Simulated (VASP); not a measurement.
# CdTe (F-43m) in VASP: notebook, part 2 of 2

VASP 6.6.1. The steps go on from the part before.

**4. Single point, HF**

This run uses another cell than the first one, of 32.92 Å³/atom.

File POSCAR:

```
CdTe
1.0
    0.0000000000      3.2050000000      3.2050000000
    3.2050000000      0.0000000000      3.2050000000
    3.2050000000      3.2050000000      0.0000000000
Te Cd
1 1
Direct
    0.7500000000      0.7500000000      0.7500000000
    0.0000000000      0.0000000000      0.0000000000
```

File INCAR.step1:

```
PREC = Accurate
ENCUT = 520
EDIFF = 1E-5
ISMEAR = -1
SIGMA = 0.05
LREAL = F
LASPH = T
NELM = 80
ALGO = Normal
ISIF = 2
LWAVE = T
LCHARG = F
GGA = PE
NBANDS = 16
```

File INCAR.step2:

```
PREC = Accurate
ENCUT = 520
EDIFF = 1E-6
ISMEAR = -1
SIGMA = 0.05
LREAL = F
LASPH = T
NELM = 80
ALGO = Normal
ISIF = 2
LWAVE = F
LCHARG = F
GGA = PE
LHFCALC = T
AEXX = 1.0
ALDAC = 0.0
AGGAC = 0.0
PRECFOCK = Normal
ISTART = 1
NBANDS = 16
```

File KPOINTS:

```
Automatic mesh
0
Gamma
  4 4 4
```

Potentials or basis: VASP PAW PBE potentials, release 64 (Te, Cd).

Started as:

```bash
$ cat potpaw_PBE.64/Te/POTCAR potpaw_PBE.64/Cd/POTCAR > POTCAR
$ cp INCAR.step1 INCAR
$ mpirun -np 1 vasp_std > vasp.out
$ cp INCAR.step2 INCAR
$ mpirun -np 1 vasp_std > vasp.out
```

OUTCAR:

```text
PREC = Accurate
   ENCUT = 520
   EDIFF = 1E-6
   ISMEAR = -1
   LREAL = F
   LASPH = T
   NELM = 80
   ISIF = 2
   GGA = PE
   LHFCALC = T
   AEXX = 1.0
   PRECFOCK = Normal
   ISTART = 1

 ion  position               nearest neighbor table
   1  0.750  0.750  0.750-   2 2.78   2 2.78   2 2.78   2 2.78
   2  0.000  0.000  0.000-   1 2.78   1 2.78   1 2.78   1 2.78

  LATTYP: Found a face centered cubic cell.
 ALAT       =     6.4100000000

  Lattice vectors:

 A1 = (   0.0000000000,   3.2050000000,   3.2050000000)
 A2 = (   3.2050000000,   0.0000000000,   3.2050000000)
 A3 = (   3.2050000000,   3.2050000000,   0.0000000000)

Analysis of symmetry for initial positions (statically):
=====================================================================
 Subroutine PRICEL returns:
 Original cell was already a primitive cell.

 Routine SETGRP: Setting up the symmetry group for a
 face centered cubic supercell.

 Subroutine GETGRP returns: Found 24 space group operations
 (whereof 24 operations were pure point group operations)
 out of a pool of 48 trial point group operations.

The static configuration has the point symmetry T_d .

Analysis of symmetry for dynamics (positions and initial velocities):
=====================================================================
 Subroutine PRICEL returns:
 Original cell was already a primitive cell.

 Routine SETGRP: Setting up the symmetry group for a
 face centered cubic supercell.

 Subroutine GETGRP returns: Found 24 space group operations
 (whereof 24 operations were pure point group operations)
 out of a pool of 48 trial point group operations.

The dynamic configuration has the point symmetry T_d .

 Subroutine INISYM returns: Found 24 space group operations
 (whereof 24 operations are pure point group operations),
 and found     1 'primitive' translations

[... 103 lines left out ...]
   LHFCALC =     T    Hartree Fock is set to
   PRECFOCK=normal    Normal, Fast or Accurate (Low or Medium for compatibility)
   ENCUT4O =  -1.0   cutoff for four orbital integrals eV
   NKREDX  =     1    reduce k-point grid by
   NKREDY  =     1    reduce k-point grid by
   NKREDZ  =     1    reduce k-point grid by
   AEXX    =    1.0000 exact exchange contribution
   HFSCREEN=    0.0000 screening length (either q_TF or 0.3 A-1)
   HFSCREENC=   0.0000 screening length for correlation (either q_TF or 0.3 A-1)
   ENCUTFOCK=  -1.0 apply spherical cutoff to Coloumb kernel
   IVDW    =     0    specifies the selected vdW correction
   LEPSILON=     F    determine dielectric tensor
   LRPA    =     F    only Hartree local field effects (RPA)
 non-spin polarized calculation
  energy-cutoff  :      520.00
  volume of cell :       65.84
 maximum number of plane-waves:      1807
 NGX is ok and might be reduce to    36

 number of electron      17.9999995 magnetization

 Free energy of the ion-electron system (eV)
  ---------------------------------------------------
  ext. energy  EPLUGINS =         0.00000000
  ---------------------------------------------------
  free energy    TOTEN  =       -12.38446188 eV

  energy without entropy =      -12.38446188  energy(sigma->0) =      -12.38446188

 E-fermi :   1.0992     XC(G=0):   0.0000

 val. band max:        0.0119180962   @ k =   0.0000   0.0000   0.0000
 cond. band min:       6.8307995143   @ k =   0.0000   0.0000   0.0000
 fundamental gap:      6.8188814181
 Fermi energy:         1.0991870449

 k-point     1 :       0.0000    0.0000    0.0000
  band No.  band energies     occupation
      1     -14.8491      2.00000
      2     -13.3359      2.00000
      3     -13.3359      2.00000
      4     -13.3359      2.00000
      5     -13.0124      2.00000
      6     -13.0124      2.00000
[... 129 lines left out ...]
      3     -13.1832      2.00000
      4     -13.0485      2.00000
      5     -13.0147      2.00000
      6     -11.5777      2.00000
[... 8 lines left out ...]
     15      18.2871      0.00000
     16      19.5711      0.00000

------------------------ aborting loop because EDIFF is reached ----------------------------------------

  FORCE on cell =-STRESS in cart. coord.  units (eV):
  Direction    XX          YY          ZZ          XY          YZ          ZX
  --------------------------------------------------------------------------------------
  -------------------------------------------------------------------------------------
  Total        2.5133541      2.5133541      2.5133541      0.0000000      0.0000000      0.0000000
  in kB       61.1575616     61.1575616     61.1575616      0.0000000      0.0000000      0.0000000
  external PRESSURE =      61.1575616 kB  Pullay stress =       0.0000000 kB

 VOLUME and BASIS-vectors are now :
 -----------------------------------------------------------------------------
  energy-cutoff  :      520.00
  volume of cell :       65.84
      direct lattice vectors                 reciprocal lattice vectors
     0.000000000  3.205000000  3.205000000    -0.156006240  0.156006240  0.156006240
     3.205000000  0.000000000  3.205000000     0.156006240 -0.156006240  0.156006240
     3.205000000  3.205000000  0.000000000     0.156006240  0.156006240 -0.156006240

 POSITION                                       TOTAL-FORCE (eV/Angst)
 -----------------------------------------------------------------------------------
      4.80750      4.80750      4.80750        -0.000000      0.000000      0.000000
      0.00000      0.00000      0.00000         0.000000     -0.000000     -0.000000
 -----------------------------------------------------------------------------------
    total drift:                                0.000007      0.000019      0.000007

  FREE ENERGIE OF THE ION-ELECTRON SYSTEM (eV)
  ---------------------------------------------------
  free  energy   TOTEN  =       -12.3844618768 eV

  energy  without entropy=      -12.3844618768  energy(sigma->0) =      -12.38446188
```

OUTCAR.step1:

```text
PREC = Accurate
   ENCUT = 520
   EDIFF = 1E-5
   ISMEAR = -1
   LREAL = F
[... 355 lines left out ...]
      4.80750      4.80750      4.80750        -0.000000     -0.000000     -0.000000
      0.00000      0.00000      0.00000         0.000000      0.000000      0.000000
 -----------------------------------------------------------------------------------
    total drift:                                0.000000      0.000000      0.000000

  FREE ENERGIE OF THE ION-ELECTRON SYSTEM (eV)
  ---------------------------------------------------
  free  energy   TOTEN  =        -4.6609438363 eV

  energy  without entropy=       -4.6609344387  energy(sigma->0) =       -4.66093914
```

OSZICAR.step1:

```text
N       E                     dE             d eps       ncg     rms          rms(c)
DAV:   1     0.110021391524E+03    0.11002E+03   -0.84729E+03   256   0.988E+02
DAV:   2    -0.112254200717E+01   -0.11114E+03   -0.10560E+03   296   0.248E+02
DAV:   3    -0.486874600713E+01   -0.37462E+01   -0.37399E+01   312   0.476E+01
DAV:   4    -0.490302551613E+01   -0.34280E-01   -0.34278E-01   376   0.398E+00
DAV:   5    -0.490309969056E+01   -0.74174E-04   -0.74174E-04   352   0.180E-01    0.598E+00
DAV:   6    -0.467702694023E+01    0.22607E+00   -0.38702E-01   296   0.763E+00    0.484E+00
DAV:   7    -0.465932771971E+01    0.17699E-01   -0.12375E-01   304   0.227E+00    0.182E+00
DAV:   8    -0.466041762253E+01   -0.10899E-02   -0.12275E-02   272   0.126E+00    0.530E-01
DAV:   9    -0.466081391877E+01   -0.39630E-03   -0.94553E-04   320   0.324E-01    0.132E-01
DAV:  10    -0.466089804131E+01   -0.84123E-04   -0.12670E-04   288   0.993E-02    0.556E-02
DAV:  11    -0.466094520527E+01   -0.47164E-04   -0.86607E-05   280   0.604E-02    0.352E-02
DAV:  12    -0.466094383627E+01    0.13690E-05   -0.34532E-06   224   0.166E-02
   1 F= -.46609438E+01 E0= -.46609391E+01  d E =-.939760E-05
```

Wall time 50 min (1 thread of AMD EPYC 7R43 (Zen 3), shared host); peak memory 0.18 GiB.

Results:

| Quantity | Value |
| --- | --- |
| Free energy | -12.3845 eV |
| Pressure | 6.1 GPa |
| Band gap on the k mesh | 6.82 eV |

Caveat: the k points lie up to 0.42 Å⁻¹ apart; the PAW data sets were made with another functional, which shifts forces and pressure a little; spin-orbit coupling is left out, which moves the levels of the heavy elements.

**5. Single point, r2SCAN0**

This run uses another cell than the first one, of 34.24 Å³/atom.

File POSCAR:

```
CdTe
1.0
    0.0000000000      3.2471758892      3.2471758892
    3.2471758892      0.0000000000      3.2471758892
    3.2471758892      3.2471758892      0.0000000000
Te Cd
1 1
Direct
    0.7500000000      0.7500000000      0.7500000000
    0.0000000000      0.0000000000      0.0000000000
```

File INCAR.step1:

```
SYSTEM = CdTe
PREC = Accurate
ENCUT = 520
EDIFF = 1E-5
ISMEAR = -1
SIGMA = 0.05
LREAL = .FALSE.
LASPH = .TRUE.
NELM = 100
ALGO = Normal
ISIF = 2
LWAVE = .TRUE.
LCHARG = .FALSE.
NBANDS = 16
GGA = PE
```

File INCAR.step2:

```
SYSTEM = CdTe
PREC = Accurate
ENCUT = 520
EDIFF = 1E-7
ISMEAR = -1
SIGMA = 0.05
LREAL = .FALSE.
LASPH = .TRUE.
NELM = 100
ALGO = Normal
ISIF = 2
LWAVE = .FALSE.
LCHARG = .FALSE.
METAGGA = R2SCAN
LHFCALC = .TRUE.
AEXX = 0.25
LMIXTAU = .TRUE.
PRECFOCK = Normal
NBANDS = 16
ISTART = 1
```

File KPOINTS:

```
Automatic mesh
0
G
  4 4 4
  0 0 0
```

Potentials or basis: VASP PAW PBE potentials, release 64 (Te, Cd).

Started as:

```bash
$ cat potpaw_PBE.64/Te/POTCAR potpaw_PBE.64/Cd/POTCAR > POTCAR
$ cp INCAR.step1 INCAR
$ mpirun -np 1 vasp_std > vasp.out
$ cp INCAR.step2 INCAR
$ mpirun -np 1 vasp_std > vasp.out
```

OUTCAR:

```text
SYSTEM = CdTe
   PREC = Accurate
   ENCUT = 520
   EDIFF = 1E-7
   ISMEAR = -1
   LREAL = .FALSE.
   LASPH = .TRUE.
   NELM = 100
   ISIF = 2
   METAGGA = R2SCAN
   LHFCALC = .TRUE.
   AEXX = 0.25
   PRECFOCK = Normal
   ISTART = 1

 ion  position               nearest neighbor table
   1  0.750  0.750  0.750-   2 2.81   2 2.81   2 2.81   2 2.81
   2  0.000  0.000  0.000-   1 2.81   1 2.81   1 2.81   1 2.81

  LATTYP: Found a face centered cubic cell.
 ALAT       =     6.4943517784

[... 329 lines left out ...]

------------------------ aborting loop because EDIFF is reached ----------------------------------------

  FORCE on cell =-STRESS in cart. coord.  units (eV):
  Direction    XX          YY          ZZ          XY          YZ          ZX
  --------------------------------------------------------------------------------------
  -------------------------------------------------------------------------------------
  Total        0.3346348      0.3346348      0.3346348      0.0000000      0.0000000     -0.0000000
  in kB        7.8295043      7.8295043      7.8295043      0.0000000      0.0000000     -0.0000000
  external PRESSURE =       7.8295043 kB  Pullay stress =       0.0000000 kB

 VOLUME and BASIS-vectors are now :
 -----------------------------------------------------------------------------
  energy-cutoff  :      520.00
  volume of cell :       68.48
      direct lattice vectors                 reciprocal lattice vectors
     0.000000000  3.247175889  3.247175889    -0.153979956  0.153979956  0.153979956
     3.247175889  0.000000000  3.247175889     0.153979956 -0.153979956  0.153979956
     3.247175889  3.247175889  0.000000000     0.153979956  0.153979956 -0.153979956

 POSITION                                       TOTAL-FORCE (eV/Angst)
 -----------------------------------------------------------------------------------
      4.87076      4.87076      4.87076        -0.000000     -0.000000     -0.000000
      0.00000      0.00000      0.00000         0.000000      0.000000      0.000000
 -----------------------------------------------------------------------------------
    total drift:                               -0.000018     -0.000021     -0.000014

  FREE ENERGIE OF THE ION-ELECTRON SYSTEM (eV)
  ---------------------------------------------------
  free  energy   TOTEN  =       -38.1389933534 eV

  energy  without entropy=      -38.1389933534  energy(sigma->0) =      -38.13899335
```

OSZICAR.step1:

```text
N       E                     dE             d eps       ncg     rms          rms(c)
DAV:   1     0.101497395054E+03    0.10150E+03   -0.82816E+03   256   0.974E+02
DAV:   2    -0.108391326191E+01   -0.10258E+03   -0.96993E+02   312   0.231E+02
DAV:   3    -0.492990860758E+01   -0.38460E+01   -0.38396E+01   344   0.472E+01
DAV:   4    -0.496425394029E+01   -0.34345E-01   -0.34344E-01   376   0.392E+00
DAV:   5    -0.496434247196E+01   -0.88532E-04   -0.88531E-04   336   0.191E-01    0.550E+00
DAV:   6    -0.473594904743E+01    0.22839E+00   -0.38855E-01   312   0.739E+00    0.453E+00
DAV:   7    -0.471862770774E+01    0.17321E-01   -0.11768E-01   272   0.219E+00    0.175E+00
DAV:   8    -0.471978810657E+01   -0.11604E-02   -0.11545E-02   320   0.120E+00    0.512E-01
DAV:   9    -0.472019555617E+01   -0.40745E-03   -0.92175E-04   264   0.310E-01    0.124E-01
DAV:  10    -0.472028386312E+01   -0.88307E-04   -0.12865E-04   328   0.976E-02    0.545E-02
DAV:  11    -0.472033153494E+01   -0.47672E-04   -0.86702E-05   264   0.566E-02    0.355E-02
DAV:  12    -0.472033033438E+01    0.12006E-05   -0.32910E-06   256   0.145E-02
   1 F= -.47203303E+01 E0= -.47203165E+01  d E =-.277604E-04
```

Run time: 12 min. Hardware: 1 thread of Intel Xeon Platinum 8259CL at 2.50GHz (Skylake/Cascade Lake), shared host; peak memory 0.24 GiB.

Results:

* Free energy: -38.1390 eV
* Pressure: 0.8 GPa
* Band gap on the k mesh: 2.53 eV

Caveat: the PAW data sets were made with another functional, which shifts forces and pressure a little; spin-orbit coupling is left out, which moves the levels of the heavy elements.

**6. Single point, r2SCAN0**

This run uses another cell than the first one, of 34.90 Å³/atom.

File POSCAR:

```
CdTe
1.0
    0.0000000000      3.2678590959      3.2678590959
    3.2678590959      0.0000000000      3.2678590959
    3.2678590959      3.2678590959      0.0000000000
Te Cd
1 1
Direct
    0.7500000000      0.7500000000      0.7500000000
    0.0000000000      0.0000000000      0.0000000000
```

File INCAR.step1:

```
PREC = Accurate ; ENCUT = 520
EDIFF = 1E-5 ; ISMEAR = -1
SIGMA = 0.05 ; LREAL = F
LASPH = T ; NELM = 60
ALGO = Normal ; ISIF = 2
LWAVE = T ; LCHARG = F
NBANDS = 16 ; GGA = PE
```

File INCAR.step2:

```
PREC = Accurate ; ENCUT = 520
EDIFF = 1E-6 ; ISMEAR = -1
SIGMA = 0.05 ; LREAL = F
LASPH = T ; NELM = 60
ALGO = Normal ; ISIF = 2
LWAVE = F ; LCHARG = F
METAGGA = R2SCAN ; LHFCALC = T
AEXX = 0.25 ; LMIXTAU = T
PRECFOCK = Normal ; NBANDS = 16
ISTART = 1
```

File KPOINTS:

```
regular mesh
0
Gamma
  4 4 4
```

Potentials or basis: VASP PAW PBE potentials, release 64 (Te, Cd).

Started as:

```bash
$ cat potpaw_PBE.64/Te/POTCAR potpaw_PBE.64/Cd/POTCAR > POTCAR
$ cp INCAR.step1 INCAR
$ mpirun -np 1 vasp_std > vasp.out
$ cp INCAR.step2 INCAR
$ mpirun -np 1 vasp_std > vasp.out
```

Run time: 11 min. Hardware: 1 thread of Intel Xeon Platinum 8259CL at 2.50GHz (Skylake/Cascade Lake), shared host; peak memory 0.23 GiB.

It converged, with:

- Free energy: -38.1420 eV
- Pressure: -0.1 GPa
- Band gap on the k mesh: 2.46 eV

Levels at points of the mesh, in eV from the valence-band top:
```csv
k point,band 5,band 6,band 7,band 8,band 9,band 10,band 11,band 12,band 13,band 14
"(0.00, 0.00, 0.00)",-9.52,-9.52,0.00,0.00,0.00,2.46,6.49,6.49,6.49,9.44
"(0.50, 0.00, 0.00)",-9.52,-9.08,-4.69,-0.81,-0.81,3.55,7.04,7.04,8.83,10.72
"(0.50, 0.50, 0.00)",-9.50,-8.89,-4.56,-1.96,-1.96,4.17,4.38,10.94,11.42,11.42
```

Caveat: the PAW data sets were made with another functional, which shifts forces and pressure a little; spin-orbit coupling is left out, which moves the levels of the heavy elements.

**7. The runs side by side**

| level | cell | share of exact exchange | gap on the mesh (eV) | pressure (GPa) |
| --- | --- | --- | --- | --- |
| HF | a = 4.471 Å, angles 60.0°, 2 atoms | 1 | 6.91 | 9.0 |
| HF | a = 4.502 Å, angles 60.0°, 2 atoms | 1 | 6.87 | 7.5 |
| HF | a = 4.533 Å, angles 60.0°, 2 atoms | 1 | 6.82 | 6.1 |
| r2SCAN0 | a = 4.592 Å, angles 60.0°, 2 atoms | 0.25 | 2.53 | 0.8 |
| r2SCAN0 | a = 4.621 Å, angles 60.0°, 2 atoms | 0.25 | 2.46 | -0.1 |

Alike in all rows: task single point; potentials or basis VASP PAW PBE potentials, release 64 (Te, Cd); no spin polarisation; k mesh 4 × 4 × 4; cutoff (eV) 520; smearing fermi-dirac 0.05 eV.

Caveats: some runs use coarse meshes; the PAW data sets were made with another functional, which shifts forces and pressure a little; spin-orbit coupling is left out, which moves the levels of the heavy elements.

Total energies depend on the potentials used, so only differences within one code and one set of settings carry meaning.

**8. Comparison with measurements**

Step 5. Against the measured gap of CdTe, 1.607 eV (0 K; a printed reference work, data compilation), the calculated 2.53 eV is off by +0.93 eV. Spin-orbit coupling on Cd, Te is left out. The value is that of r2SCAN0, without temperature or zero-point motion.

Step 6. A measured gap of CdTe is 1.607 eV (0 K; a printed reference work, data compilation); the calculated 2.46 eV misses it by +0.86 eV. Spin-orbit coupling on Cd, Te is left out. The value is that of r2SCAN0, without temperature or zero-point motion.
